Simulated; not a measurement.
# ¹⁷O NMR of the central transition in LiCdPO₄

Cell: a COD entry, ions relaxed with PBE at fixed cell.

Space group Pna2_1 (No. 33); a = 10.7130, b = 4.8010, c = 6.2840 Å.

```
site  Wyckoff  site symmetry       x       y       z
  Li       4a              1  0.9950  0.4775  0.0132
  Cd       4a              1  0.2168  0.0495  0.2515
   P       4a              1  0.9139  0.8904  0.2479
 O13       4a              1  0.0479  0.7650  0.2496
 O17       4a              1  0.9104  0.2096  0.2433
 O21       4a              1  0.8466  0.7606  0.4468
 O25       4a              1  0.8466  0.7530  0.0518
```

One atom of each set is listed.

Method: Kohn–Sham DFT, r2SCAN, plane waves and PAW, scalar-relativistic, 500 eV cutoff, Γ-centred 2×4×4 k-points, Fermi–Dirac smearing 0.02 eV.

¹⁷O has I = 5/2 and Q = -25.58 mb (Pyykkö 2018); at 7.05 T its Larmor frequency is ν₀ = 40.7 MHz. Only the quadrupole interaction is simulated: positions count from each site's isotropic chemical shift, and shift anisotropy, dipolar and J coupling are left out.

Task: What does the ¹⁷O spectrum (static powder) show for each site?

Result: 

```csv
site,first shell,C_Q (MHz),η,P_Q (MHz),δ_QIS (ppm),breadth (kHz)
O13,"1 P at 1.56 Å, 2 Li at 2.08–2.11 Å, 1 Cd at 2.27 Å",-5.36,0.40,5.50,-110,30.0
O17,"1 P at 1.53 Å, 1 Li at 2.14 Å, 1 Cd at 2.37 Å; also 1 Li at 2.48 Å",-5.30,0.41,5.44,-107,29.4
O21,"1 P at 1.57 Å, 1 Li at 2.09 Å, 1 Cd at 2.23 Å; also 1 Cd at 2.38 Å",-5.55,0.36,5.67,-116,31.3
O25,"1 P at 1.57 Å, 1 Li at 2.08 Å, 1 Cd at 2.22 Å; also 1 Cd at 2.37 Å",-5.47,0.38,5.60,-114,30.8
```

δ_QIS = −(ν_Q²/30ν₀²)[I(I+1) − 3/4](1 + η²/3) × 10⁶ ppm with ν_Q = 3|C_Q|/[2I(2I−1)]; it falls as 1/B₀² in ppm, and the breadth as 1/B₀ in kHz.

At O13, O17, O21 and O25 V_zz points along its shortest bond, to P (within 5°) in each case.

The largest force is 0.6 eV/Å, so the atoms aren't at the calculated equilibrium and relaxing them would move these values. Without spin–orbit coupling (the program notes it for Cd) the gradients can shift by some per cent, and by up to a factor of two, as the program warns.

Time and hardware: the run behind this (28 atoms in its input) took 3.9 min (wall time) on one thread of Arm Neoverse V1. The command was `dft run input.yaml --threads 1 --pin off --max-ram 3072MiB --backend cpu --events-out ev --progress --plain --runs-dir out`. The host was shared, and the program was a development build.
